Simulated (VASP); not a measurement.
# ZnS, Born charge from the Berry-phase polarisation: which settings are enough?

ZnS, P6_3mc (no. 186), 4 atoms in the cell. PBE, Born charge from Berry-phase polarisation; PAW potentials Zn, S (PBE set). VASP 6.6.1.

Wanted: Born charge by displacement within 0.02 e.

Geometry: relaxed with this functional; Atom moved (from 0): 3.

The series start from k mesh: 6x6x4; Displacement (Å): 0.02; Plane-wave cutoff (eV): 360; SCF threshold (eV): 1e-7; Precision mode: Accurate. Each series keeps the choices made before it, and each single choice may use up half of a tolerance. Times cover all steps of a run.

## k mesh

| k mesh | Born charge by displacement (e) | Time (s) |
|---|---|---|
| 4x4x2 | -1.996 | 169 |
| 6x6x4 | -1.988 | 197 |
| 8x8x4 | -1.985 | 226 |
| 10x10x6 | -1.984 | 325 |
| 12x12x6 (reference) | -1.983 | 386 |

Chosen: 6x6x4, the loosest value from which every tighter one stays within half of the tolerance.

## Displacement (Å)

| Displacement (Å) | Born charge by displacement (e) | Time (s) |
|---|---|---|
| 0.02 | -1.988 | 197 |
| 0.005 | -1.988 | 198 |
| 0.05 | -1.988 | 198 |

Chosen: 0.02; no other choice that stays within half of the tolerance saves 30 % of the time.

## Plane-wave cutoff (eV)

| Plane-wave cutoff (eV) | Born charge by displacement (e) | Time (s) |
|---|---|---|
| 220 | -1.984 | 97 |
| 280 | -1.988 | 150 |
| 320 | -1.988 | 169 |
| 360 | -1.988 | 197 |
| 440 (reference) | -1.988 | 303 |

Chosen: 220.

## SCF threshold (eV)

| SCF threshold (eV) | Born charge by displacement (e) | Time (s) |
|---|---|---|
| 0.0001 | -1.984 | 93 |
| 1e-5 | -1.984 | 94 |
| 1e-6 | -1.984 | 96 |
| 1e-7 | -1.984 | 97 |
| 1e-8 (reference) | -1.984 | 100 |

Chosen: 0.0001.

## Precision mode

| Precision mode | Born charge by displacement (e) | Time (s) |
|---|---|---|
| Accurate | -1.984 | 93 |
| Normal | -1.984 | 87 |
| Single | -1.984 | 92 |

Chosen: Accurate.

## All choices together

| Input | Born charge by displacement (e) | Time (s) |
|---|---|---|
| program defaults, k mesh 4x4x4 (naive) | no result | 163 |
| chosen settings | -1.984 | 93 |
| reference settings throughout | -1.983 | 575 |

The tolerance is met.

## The input

INCAR.step1:
```
SYSTEM = ZnS
ALGO = Normal
EDIFF = 1E-8
ENCUT = 220
GGA = PE
ISMEAR = 0
KPAR = 4
LASPH = .TRUE.
LCHARG = .FALSE.
LEPSILON = .TRUE.
LREAL = .FALSE.
LWAVE = .FALSE.
NELM = 120
PREC = Accurate
SIGMA = 0.02
```

INCAR.step2, as INCAR.step1 but for:
```
- EDIFF = 1E-8
- KPAR = 4
- LEPSILON = .TRUE.
+ DIPOL = 0.127 0.213 0.319
+ EDIFF = 1E-4
+ KPAR = 1
+ LCALCPOL = .TRUE.
```

KPOINTS.step1:
```
k-points
0
Gamma
  10 10 6
```

KPOINTS.step2:
```
Automatic mesh
0
Gamma
  6 6 4
  0 0 0
```

POSCAR.step1:
```
ZnS
1.0
    3.8478660399      0.0000000000      0.0000000000
   -1.9239330200      3.3323497409      0.0000000000
    0.0000000000      0.0000000000      6.3093853237
Zn S
2 2
Direct
    0.6666666667      0.3333333333      0.5052305389
    0.3333333333      0.6666666667      0.0052305389
    0.6666666667      0.3333333333      0.8797694611
    0.3333333333      0.6666666667      0.3797694611
```

POSCAR.step2:
```
SZn
 1.0000000000000000
     3.8478660399310525   -0.0000000000000000   -0.0000000000000000
    -1.9239330199655262    3.3323497409165865    0.0000000000000000
     0.0000000000000000    0.0000000000000000    6.3093853237061932
 Zn  S
   2   2
Direct
  0.6666666667000030  0.3333333332999970  0.5052305388707604
  0.3333333332999970  0.6666666667000031  0.0052305388707605
  0.6666666667000030  0.3333333332999970  0.8797694611292377
  0.3281356471559236  0.6666666667000031  0.3797694611292376
```

POSCAR.step3:
```
SZn
 1.0000000000000000
     3.8478660399310525   -0.0000000000000000   -0.0000000000000000
    -1.9239330199655262    3.3323497409165865    0.0000000000000000
     0.0000000000000000    0.0000000000000000    6.3093853237061932
 Zn  S
   2   2
Direct
  0.6666666667000030  0.3333333332999970  0.5052305388707604
  0.3333333332999970  0.6666666667000031  0.0052305388707605
  0.6666666667000030  0.3333333332999970  0.8797694611292377
  0.3385310194440703  0.6666666667000031  0.3797694611292376
```

Commands (each step's output is kept before the next begins):
```
cat potpaw_PBE.64/Zn/POTCAR potpaw_PBE.64/S/POTCAR > POTCAR
cp INCAR.step1 INCAR
cp KPOINTS.step1 KPOINTS
cp POSCAR.step1 POSCAR
mpirun -np 4 vasp_std > vasp.out
rm WAVECAR CHG
cp INCAR.step2 INCAR
cp KPOINTS.step2 KPOINTS
cp POSCAR.step2 POSCAR
mpirun -np 4 vasp_std > vasp.out
rm WAVECAR CHG
cp POSCAR.step3 POSCAR
mpirun -np 4 vasp_std > vasp.out
```

Limits: the times include a perturbation run on a fixed dense mesh, made for comparison, which the Berry-phase charge doesn't need; differences of forces, stresses or dipoles magnify SCF noise, so a threshold of 1e-7 eV is safer than a looser one that happens to pass; the cell was relaxed beforehand at a higher cutoff and on a dense mesh; whether these settings would do for relaxing it wasn't tried.

The chosen input took VASP 6.6.1 93 s on 4 cores (AMD EPYC 9R45 (Zen 5)), a shared host.

## An input that fails: a move of 0.00002 Å

VASP's message: VERY BAD NEWS! internal error in subroutine INVGRP: inverse of rotation matrix was not found (increase SYMPREC) 2.

Displacement (Å): 0.02 becomes 2e-5.

Changes against the starting input:
```
(POSCAR.step2)
-  0.3281356471559236  0.6666666667000031  0.3797694611292376
+  0.3333281356138529  0.6666666667000031  0.3797694611292376
```
